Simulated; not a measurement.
# Zr₂Cu: reading a single point

```
Zr Cu
1.0
     0.00000    3.01952    0.00000
     3.01952    0.00000    0.00000
     1.50976    1.50976   -5.30325
Zr Cu
2 1
Direct
  0.34000 0.34000 0.32000
  0.66000 0.66000 0.68000
  0.00000 0.00000 0.00000
```

The numbers come from plane-wave PAW DFT: r2SCAN, no spin polarisation, 500 eV, 12×12×12 Γ-centred k points, fermi-dirac occupations (width 0.1 eV). Nothing was relaxed.

Question: Which element gives electrons and which takes them?

Answer: Bader charges in e: Zr +0.66, Cu -1.13. In the mean Zr gives up most and Cu takes most. There are 2 density maxima away from the nuclei.

Question: Where is the largest force?

Answer: The largest is on Zr1 (and as large on other atoms): 1.86 eV/Å, components (0.00, 0.00, 1.86). It makes 52° with the line to a nearest neighbour, Cu3 at 2.73 Å.

Question: Is there a gap?

Answer: It is a metal, with about 1.3 states/eV a cell as the mean within 0.25 eV of the Fermi level, mostly Zr d (72 %).

Question: Describe some of the short contacts.

Answer: Zr–Cu at 2.73 Å: least valence density 0.26 e/Å³ and ELF 0.19 there. Zr–Zr at 2.86 Å: least valence density 0.25 e/Å³ and ELF 0.14 there. Cu–Cu at 3.02 Å: least valence density 0.21 e/Å³ and ELF 0.41 there. Both are smooth PAW fields, read partly inside the augmentation spheres.

Question: Is the cell too large or too small?

Answer: The pressure is 29.8 GPa (compression positive), so with the atoms held at these fractions the cell would first expand; the forces are large, so a full relaxation may end otherwise.

Question: What is the formation energy?

Answer: 0.16 eV an atom against the elements' usual phases (free molecules for gases, crystals otherwise, with no correction for O₂ or N₂), so at this geometry it isn't bound against them. Relaxing would lower it.

Origin: a known structure type with other elements, at an estimated volume, so it need not be a known compound. Caveats: atoms or cell far from equilibrium.

Cost: 110 s on 1 thread of Intel(R) Xeon(R) Platinum 8259CL CPU @ 2.50GHz (Skylake/Cascade Lake), with other jobs on the host, peak memory 0.62 GiB (start from a saved density). The time holds forces, stress, Bader, DOS, bands, ELF.
